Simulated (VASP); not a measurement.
# B9HN10 in VASP: notebook

Runs on B9HN10. Level: PBE. Tasks: single point.

Everything below comes from runs of VASP 6.6.1. Logs are shortened: lines on timing, memory, paths and dates and some standing lists are left out, and cuts for length are marked.

## (1) The structure

The cell holds a slab with vacuum, 20 atoms: a = 7.530 Å, b = 7.530 Å, c = 13.000 Å, α = 90.00°, β = 90.00°, γ = 120.00°.

The cell was built by a generator and needn't be a form met in nature.

## (2) Single point, PBE

Contents of INCAR:

```
ALGO = Fast
EDIFF = 1E-7
ENCUT = 520
GGA = PE
ISIF = 2
ISMEAR = 0
LASPH = T
LCHARG = T
LELF = T
LREAL = Auto
LVHAR = T
LWAVE = F
NBANDS = 55
NELM = 80
PREC = Accurate
SIGMA = 0.02
```

Contents of KPOINTS:

```
k-points
0
Gamma
  2 2 1
```

Contents of POSCAR:

```
B9HN10
1.0
    7.5300000000      0.0000000000      0.0000000000
   -3.7650000000      6.5211710000      0.0000000000
    0.0000000000      0.0000000000     13.0000000000
B N H
9 10 1
Direct
   -0.0142691556      0.0011903989      0.0730465507
   -0.0169601116      0.3318116076      0.0658977450
   -0.0244225482      0.6606553934      0.0769859483
    0.3207780337      0.0079452912      0.1057221254
    0.3165353785      0.3309082364      0.0691060052
    0.3192063873      0.6609021515      0.0754025359
    0.6505964426      0.0016915557      0.0734957226
    0.6489349748      0.3310568914      0.0705680420
    0.6501727414      0.6654100135      0.0727810690
    0.2052101356      0.1127113269      0.0760908689
    0.2059014342      0.4432716020      0.0644085162
    0.2009482621      0.7673166876      0.0926691510
    0.5421425444      0.1125881215      0.0783018789
    0.5393252660      0.4442642587      0.0713861802
    0.5389703559      0.7771545064      0.0755319129
    0.8726743028      0.1106715155      0.0671528428
    0.8715524804      0.4429675140      0.0661194029
    0.8723548430      0.7769596446      0.0746981845
    0.2425438071      0.8725158694      0.2008542761
    0.3532821257      0.8468861138      0.2320891416
```

Potentials or basis: VASP PAW PBE potentials, release 64 (B, N, H).

On the command line:

```bash
$ cat potpaw_PBE.64/B/POTCAR potpaw_PBE.64/N/POTCAR potpaw_PBE.64/H/POTCAR > POTCAR
$ mpirun -np 1 vasp_std > vasp.out
```

OUTCAR:

```text
EDIFF = 1E-7
   ENCUT = 520
   GGA = PE
   ISIF = 2
   ISMEAR = 0
   LASPH = T
   LREAL = Auto
   NELM = 80
   PREC = Accurate

 ion  position               nearest neighbor table
   1  0.986  0.001  0.073-  10 1.43  16 1.45  18 1.46
   2  0.983  0.332  0.066-  16 1.44  17 1.45  11 1.45
   3  0.976  0.661  0.077-  17 1.43  18 1.43  12 1.48
   4  0.321  0.008  0.106-  13 1.49  10 1.49  19 1.52  12 1.58
   5  0.317  0.331  0.069-  10 1.43  14 1.45  11 1.46
   6  0.319  0.661  0.075-  11 1.43  15 1.43  12 1.48
   7  0.651  0.002  0.073-  13 1.43  16 1.45  15 1.46
   8  0.649  0.331  0.071-  13 1.43  17 1.45  14 1.45
   9  0.650  0.665  0.073-  14 1.44  18 1.45  15 1.45
  10  0.205  0.113  0.076-   5 1.43   1 1.43   4 1.49
  11  0.206  0.443  0.064-   6 1.43   2 1.45   5 1.46
  12  0.201  0.767  0.093-   6 1.48   3 1.48  19 1.57   4 1.58
  13  0.542  0.113  0.078-   8 1.43   7 1.43   4 1.49
  14  0.539  0.444  0.071-   9 1.44   8 1.45   5 1.45
  15  0.539  0.777  0.076-   6 1.43   9 1.45   7 1.46
  16  0.873  0.111  0.067-   2 1.44   7 1.45   1 1.45
  17  0.872  0.443  0.066-   3 1.43   2 1.45   8 1.45
  18  0.872  0.777  0.075-   3 1.43   9 1.45   1 1.46
  19  0.243  0.873  0.201-  20 1.03   4 1.52  12 1.57
  20  0.353  0.847  0.232-  19 1.03

  LATTYP: Found a hexagonal cell.
 ALAT       =     7.5300000000
 C/A-ratio  =     1.7264276228

  Lattice vectors:

 A1 = (   7.5300000000,   0.0000000000,   0.0000000000)
 A2 = (  -3.7650000000,   6.5211710000,   0.0000000000)
 A3 = (   0.0000000000,   0.0000000000,  13.0000000000)

Analysis of symmetry for initial positions (statically):
=====================================================================
 Subroutine PRICEL returns:
 Original cell was already a primitive cell.

 Routine SETGRP: Setting up the symmetry group for a
 hexagonal supercell.

 Subroutine GETGRP returns: Found  1 space group operations
 (whereof  1 operations were pure point group operations)
 out of a pool of 24 trial point group operations.

The static configuration has the point symmetry C_1 .

Analysis of symmetry for dynamics (positions and initial velocities):
=====================================================================
 Subroutine PRICEL returns:
 Original cell was already a primitive cell.

 Routine SETGRP: Setting up the symmetry group for a
 hexagonal supercell.

 Subroutine GETGRP returns: Found  1 space group operations
 (whereof  1 operations were pure point group operations)
 out of a pool of 24 trial point group operations.

The dynamic configuration has the point symmetry C_1 .

 Subroutine INISYM returns: Found  1 space group operations
 (whereof  1 operations are pure point group operations),
 and found     1 'primitive' translations

----------------------------------------------------------------------------------------

                                     Primitive cell

  volume of cell :     638.3574

  direct lattice vectors                    reciprocal lattice vectors
     7.530000000  0.000000000  0.000000000     0.132802125  0.076673346  0.000000000
    -3.765000000  6.521171000  0.000000000     0.000000000  0.153346692  0.000000000
     0.000000000  0.000000000 13.000000000     0.000000000  0.000000000  0.076923077

  length of vectors
     7.530000000  7.529999748 13.000000000     0.153346687  0.153346692  0.076923077

  position of ions in fractional coordinates (direct lattice)
     0.985730844  0.001190399  0.073046551
     0.983039888  0.331811608  0.065897745
     0.975577452  0.660655393  0.076985948
     0.320778034  0.007945291  0.105722125
     0.316535378  0.330908236  0.069106005
     0.319206387  0.660902151  0.075402536
[... 12 lines left out ...]
     0.242543807  0.872515869  0.200854276
     0.353282126  0.846886114  0.232089142

  ion indices of the primitive-cell ions
   primitive index   ion index
                 1           1
                 2           2
                 3           3
                 4           4
                 5           5
                 6           6
[... 12 lines left out ...]
                19          19
                20          20

----------------------------------------------------------------------------------------

 KPOINTS: k-points

Automatic generation of k-mesh.
 Grid dimensions read from file:
 generate k-points for:    2    2    1

 Generating k-lattice:

  Cartesian coordinates                     Fractional coordinates (reciprocal lattice)
     0.066401062  0.038336673  0.000000000     0.500000000  0.000000000  0.000000000
     0.000000000  0.076673346  0.000000000     0.000000000  0.500000000  0.000000000
     0.000000000  0.000000000  0.076923077     0.000000000  0.000000000  1.000000000

  Length of vectors
     0.076673343  0.076673346  0.076923077

  Shift w.r.t. Gamma in fractional coordinates (k-lattice)
     0.000000000  0.000000000  0.000000000

 Subroutine IBZKPT returns following result:
 ===========================================

 Found      4 irreducible k-points:

 Following reciprocal coordinates:
            Coordinates               Weight
  0.000000  0.000000  0.000000      1.000000
  0.500000  0.000000  0.000000      1.000000
  0.000000  0.500000  0.000000      1.000000
  0.500000  0.500000  0.000000      1.000000
   k-points           NKPTS =      4   k-points in BZ     NKDIM =      4   number of bands    NBANDS=     55
   number of dos      NEDOS =    301   number of ions     NIONS =     20
   total plane-waves  NPLWV = 307328
   dimension x,y,z NGX =    56 NGY =   56 NGZ =   98
   dimension x,y,z NGXF=   112 NGYF=  112 NGZF=  196
   ions per type =               9  10   1
   NGX,Y,Z   is equivalent  to a cutoff of  12.36, 12.36, 12.53 a.u.
   NGXF,Y,Z  is equivalent  to a cutoff of  24.73, 24.73, 25.06 a.u.
 SYSTEM =  unknown system
   PREC   = accura    normal or accurate (medium, high low for compatibility)
   ISTART =      0    job   : 0-new  1-cont  2-samecut
   ICHARG =      2    charge: 1-file 2-atom 10-const
   ISPIN  =      1    spin polarized calculation?
   LNONCOLLINEAR =      F non collinear calculations
   LSORBIT =      F    spin-orbit coupling
   LASPH  =      T    aspherical Exc in radial PAW
   ENCUT  =  520.0 eV  38.22 Ry    6.18 a.u.  14.00 14.00 24.17*2*pi/ulx,y,z
   NELM   =     80;   NELMIN=  2; NELMDL= -5     # of ELM steps
   EDIFF  = 0.1E-06   stopping-criterion for ELM
   LREAL  =      T    real-space projection
   EDIFFG = 0.1E-05   stopping-criterion for IOM
   NSW    =      0    number of steps for IOM
   IBRION =     -1    ionic relax: 0-MD 1-quasi-New 2-CG
   NFREE  =      0    steps in history (QN), initial steepest desc. (CG)
   ISIF   =      2    stress and relaxation
   ISYM   =      2    0-nonsym 1-usesym 2-fastsym
   POTIM  = 0.5000    time-step for ionic-motion
   TEBEG  =    0.0;   TEEND  =   0.0 temperature during run
   PSTRESS=    0.0 pullay stress
   NELECT =      78.0000    total number of electrons
   NUPDOWN=      -1.0000    fix difference up-down
   EMIN   =  10.00;   EMAX   =-10.00  energy-range for DOS
   EFERMI =   0.00;   METHOD = LEGACY
   ISMEAR =     0;   SIGMA  =   0.02  broadening in eV -4-tet -1-fermi 0-gaus
   EFERMI_NEDOS =   21; number of points for ismear=-14 and -15
   IALGO  =     68    algorithm
   IMIX   =      4    mixing-type and parameters
     AMIX     =   0.40;   BMIX     =  1.00
     AMIX_MAG =   1.60;   BMIX_MAG =  1.00
  volume/ion in A,a.u.               =      31.92       215.39
  Fermi-wavevector in a.u.,A,eV,Ry     =   0.812366  1.535149  8.979008  0.659938
  Thomas-Fermi vector in A             =   1.921895
   LORBIT       =      0    0 simple, 1 ext, 2 COOP (PROOUT), +10 PAW based schemes
   GGA     = PE    functional components
   LHFCALC =     F    Hartree Fock is set to
   AEXX    =    0.0000 exact exchange contribution
   IVDW    =     0    specifies the selected vdW correction
   LEPSILON=     F    determine dielectric tensor
   LRPA    =     F    only Hartree local field effects (RPA)
 non-spin polarized calculation
 RMM-DIIS sequential band-by-band and
 Gauss-broadening in eV      SIGMA  =   0.02
  energy-cutoff  :      520.00
  volume of cell :      638.36
 maximum number of plane-waves:     17178
   NGX = 29   NGY = 29   NGZ = 49

 number of electron      77.9999993 magnetization

 Free energy of the ion-electron system (eV)
  ---------------------------------------------------
  ext. energy  EPLUGINS =         0.00000000
  ---------------------------------------------------
  free energy    TOTEN  =      -167.41754235 eV

  energy without entropy =     -167.41754235  energy(sigma->0) =     -167.41754235

 E-fermi :  -3.2205     XC(G=0):  -3.4559

 val. band max:       -3.3610908464   @ k =   0.0000   0.5000   0.0000
 cond. band min:       0.0580048119   @ k =   0.0000   0.5000   0.0000
 fundamental gap:      3.4190956583
 Fermi energy:        -3.2205472793

 k-point     1 :       0.0000    0.0000    0.0000
  band No.  band energies     occupation
      1     -22.6479      2.00000
      2     -20.9204      2.00000
      3     -19.5836      2.00000
      4     -19.5430      2.00000
      5     -19.3897      2.00000
      6     -19.3132      2.00000
[... 43 lines left out ...]
     50       3.4297      0.00000
     51       3.8676      0.00000

 k-point     2 :       0.5000    0.0000    0.0000
  band No.  band energies     occupation
      1     -22.6103      2.00000
      2     -20.8472      2.00000
      3     -20.3842      2.00000
      4     -19.8361      2.00000
      5     -19.2213      2.00000
      6     -18.4764      2.00000
[... 43 lines left out ...]
     50       3.5718      0.00000
     51       3.6049      0.00000

 k-point     3 :       0.0000    0.5000    0.0000
  band No.  band energies     occupation
      1     -22.6107      2.00000
      2     -20.8395      2.00000
      3     -20.3839      2.00000
      4     -19.8859      2.00000
      5     -19.1471      2.00000
      6     -18.5156      2.00000
[... 43 lines left out ...]
     50       3.6197      0.00000
     51       3.8337      0.00000

 k-point     4 :       0.5000    0.5000    0.0000
  band No.  band energies     occupation
      1     -22.6108      2.00000
      2     -20.8412      2.00000
      3     -20.3828      2.00000
      4     -19.8486      2.00000
      5     -19.2271      2.00000
      6     -18.4589      2.00000
[... 43 lines left out ...]
     50       3.5693      0.00000
     51       3.6725      0.00000
 [bands above 51 left out]

------------------------ aborting loop because EDIFF is reached ----------------------------------------

  FORCE on cell =-STRESS in cart. coord.  units (eV):
  Direction    XX          YY          ZZ          XY          YZ          ZX
  --------------------------------------------------------------------------------------
  -------------------------------------------------------------------------------------
  Total        3.8203974      4.1211878     -0.1416007      0.2397566     -0.0098710      0.0069310
  in kB        9.5886000     10.3435369     -0.3553956      0.6017517     -0.0247747      0.0173956
  external PRESSURE =       6.5255805 kB  Pullay stress =       0.0000000 kB

 VOLUME and BASIS-vectors are now :
 -----------------------------------------------------------------------------
  energy-cutoff  :      520.00
  volume of cell :      638.36
      direct lattice vectors                 reciprocal lattice vectors
     7.530000000  0.000000000  0.000000000     0.132802125  0.076673346  0.000000000
    -3.765000000  6.521171000  0.000000000     0.000000000  0.153346692  0.000000000
     0.000000000  0.000000000 13.000000000     0.000000000  0.000000000  0.076923077

 POSITION                                       TOTAL-FORCE (eV/Angst)
 -----------------------------------------------------------------------------------
      7.41807      0.00776      0.94961         0.022227      0.009572      0.002627
      6.15302      2.16380      0.85667         0.011280     -0.002370     -0.012237
      4.85873      4.30825      1.00082         0.011903      0.009013      0.002430
      2.38554      0.05181      1.37439        -0.021296      0.006441     -0.006976
      1.13764      2.15791      0.89838        -0.006272     -0.012620     -0.003361
     -0.08467      4.30986      0.98023        -0.020743      0.009335     -0.018140
[... 12 lines left out ...]
     -1.45867      5.68983      2.61111         0.002388      0.015237      0.018903
     -0.52831      5.52269      3.01716         0.004727     -0.014507      0.021540
 -----------------------------------------------------------------------------------
    total drift:                                0.000050      0.001392      0.001597

  FREE ENERGIE OF THE ION-ELECTRON SYSTEM (eV)
  ---------------------------------------------------
  free  energy   TOTEN  =      -167.4175423545 eV

  energy  without entropy=     -167.4175423545  energy(sigma->0) =     -167.41754235
```

Run time: 5 min. Hardware: 1 thread of Intel Xeon Platinum 8488C (Sapphire Rapids), shared host; peak memory 0.71 GiB.

Results:

- Free energy: -167.4175 eV
- Largest force: 0.032 eV/Å
- Band gap on the k mesh: 3.42 eV, direct

Forces on the atoms (eV/Å):
```
B    0.022  0.010  0.003
B    0.011 -0.002 -0.012
B    0.012  0.009  0.002
B   -0.021  0.006 -0.007
B   -0.006 -0.013 -0.003
B   -0.021  0.009 -0.018
B   -0.003  0.005 -0.011
B    0.001 -0.003 -0.002
B    0.007 -0.003  0.007
N   -0.012  0.006 -0.008
N    0.003 -0.002  0.007
N   -0.011 -0.029 -0.009
N    0.011  0.013  0.007
N    0.003  0.001 -0.008
N    0.012  0.004  0.015
N   -0.006 -0.006  0.004
N   -0.013  0.001  0.003
N    0.005 -0.007 -0.010
N    0.002  0.015  0.019
H    0.005 -0.015  0.022
```

Caveat: the k mesh is coarse (spacing up to 0.48 Å⁻¹), so the values aren't converged.

[end of part 1 of 2]
